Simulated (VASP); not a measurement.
**AlP: relaxation of cell and atoms with LDA**

Crystal: AlP.

```
Al P
1.0
     0.00000    2.82125    2.82125
     2.82125    0.00000    2.82125
     2.82125    2.82125    0.00000
Al P
1 1
Direct
  0.50000 0.50000 0.50000
  0.00000 0.00000 0.00000
```

The cell was built by a generator and needn't be a form met in nature.

* Program: VASP 6.6.1
* Task: relaxation of cell and atoms
* Functional: LDA
* Potentials or basis: VASP PAW LDA potentials, release 64 (Al, P)
* Cutoff: 600 eV
* k mesh: 8 × 8 × 8
* Occupations: fermi-dirac, width 0.05 eV
* Spin: no spin polarisation
* Further INCAR settings: ALGO = Normal; EDIFF = 1e-06; IBRION = 2; EDIFFG = -0.01; NSW = 40; ISIF = 3

| Property | Result |
| --- | --- |
| Relaxed volume | 15.66 Å³/atom |
| Relaxed cell | a = 3.538 Å, b = 3.538 Å, c = 3.538 Å, α = 60.00°, β = 60.00°, γ = 60.00° |
| Space group after relaxing (to 0.05 Å) | Fm-3m (No. 225) |
| Energy gained by relaxing | 541.3 meV/atom |
| Ionic steps | 14 |
| Pressure after relaxing | 0.1 GPa |
| Band gap on the k mesh | none (metal or under the smearing width) |

The path:
```csv
step,energy change (eV),largest force (eV/Å),pressure (GPa),volume (Å³)
1,0.0000,0.0000,-18.34,44.91
2,-1.0672,0.0000,4.49,30.19
3,-1.0826,0.0000,0.12,31.30
4,-1.0822,0.0000,-0.73,31.54
5,-1.0822,0.0000,-0.71,31.53
6,-1.0823,0.0000,-0.61,31.50
7,-1.0823,0.0000,-0.60,31.50
8,-1.0823,0.0000,-0.60,31.50
9,-1.0824,0.0000,-0.59,31.50
10,-1.0824,0.0000,-0.58,31.49
11,-1.0824,0.0000,-0.53,31.48
12,-1.0825,0.0000,-0.45,31.45
13,-1.0826,0.0000,-0.28,31.41
14,-1.0827,0.0000,0.05,31.31
```

Final structure:
```
CELL_PARAMETERS angstrom
0.00000 2.50172 2.50172
2.50172 0.00000 2.50172
2.50172 2.50172 0.00000
ATOMIC_POSITIONS crystal
Al 0.50000 0.50000 0.50000
P 0.00000 0.00000 0.00000
```

Levels at points of the mesh, in eV from the Fermi level:
```csv
k point,band 1,band 2,band 3,band 4,band 5,band 6,band 7,band 8
"(0.00, 0.00, 0.00)",-13.50,0.19,0.19,0.19,3.76,5.64,5.64,5.64
"(0.50, 0.00, 0.00)",-10.68,-7.71,-0.48,-0.48,3.16,3.16,3.35,6.62
"(0.50, 0.50, 0.00)",-9.80,-6.37,-2.81,-2.81,-1.60,1.84,10.81,11.94
```

Run time: 23 s on 1 thread of Intel(R) Xeon(R) Platinum 8488C (Sapphire Rapids), on a shared host, peak memory 0.16 GiB.

Caveat: the volume moved by over 15 % at a fixed basis, so the end points are rough.
